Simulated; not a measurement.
# YTe: from a trial structure to a relaxed crystal

The calculation used DFT PBE, scalar-relativistic, plane waves, PAW. Cutoff 420 eV, Γ-centred k mesh, Gaussian smearing, no spin polarisation in the final step.

YTe was placed on the litharge structure type (P4/nmm, No. 129), with Y in place of Pb, Te in place of O, at a guessed volume.

```yaml
crystal:
  lattice:
    - [4.57964, 0.00000, 0.00000]
    - [0.00000, 4.57964, 0.00000]
    - [0.00000, 0.00000, 5.78678]
  atoms:
    - { symbol: Y, position: [0.00000, 0.50000, 0.23510] }
    - { symbol: Y, position: [0.50000, 0.00000, 0.76490] }
    - { symbol: Te, position: [0.00000, 0.00000, 0.00000] }
    - { symbol: Te, position: [0.50000, 0.50000, 0.00000] }
```

Cell and atoms relax at zero pressure; the relaxation can't lower the symmetry of the start. After a coarse first stage the cell is made exact in the group found at 0.06 Å.

The zero of energy is the elements' standard structures at the same level; no fitted shifts are applied.

(1) Describe the relaxed structure.

(2) What are its volume, energy, density and gap?

## Answers

(1) It ends in Pm-3m (No. 221). The result has the caesium chloride structure. Conventional cell: a = 3.785 Å. Y is coordinated by 8 Te at 3.28 Å and 6 Y at 3.79 Å; around Te lie 8 Y at 3.28 Å and 6 Te at 3.79 Å.

```cif
data_structure
_symmetry_space_group_name_H-M 'Pm-3m'
_symmetry_Int_Tables_number 221
_cell_length_a 3.7851
_cell_length_b 3.7851
_cell_length_c 3.7851
_cell_angle_alpha 90.000
_cell_angle_beta 90.000
_cell_angle_gamma 90.000
_cell_volume 54.23
loop_
_atom_site_label
_atom_site_type_symbol
_atom_site_symmetry_multiplicity
_atom_site_Wyckoff_symbol
_atom_site_fract_x
_atom_site_fract_y
_atom_site_fract_z
_atom_site_occupancy
Y1 Y 1 b 0.50000 0.50000 0.50000 1
Te1 Te 1 a 0.00000 0.00000 0.00000 1
```

(2) The volume per atom is 27.11 Å³, the density is 6.63 g/cm³ and the energy over the elements is -1.19 eV/atom. The gap on the 14×14×14 mesh is 0 eV (a metal).

The final run used a 14×14×14 mesh on its 2-atom cell and 0.10 eV smearing. For metals, differences of a few meV/atom aren't resolved. Spin–orbit coupling is left out. A structure relaxed within its symmetry needn't be a true minimum. The steps took about 110 core-seconds in all.

Cost: 3 runs of about 1.8 core-minutes in all, on Arm Neoverse V1 (shared hosts).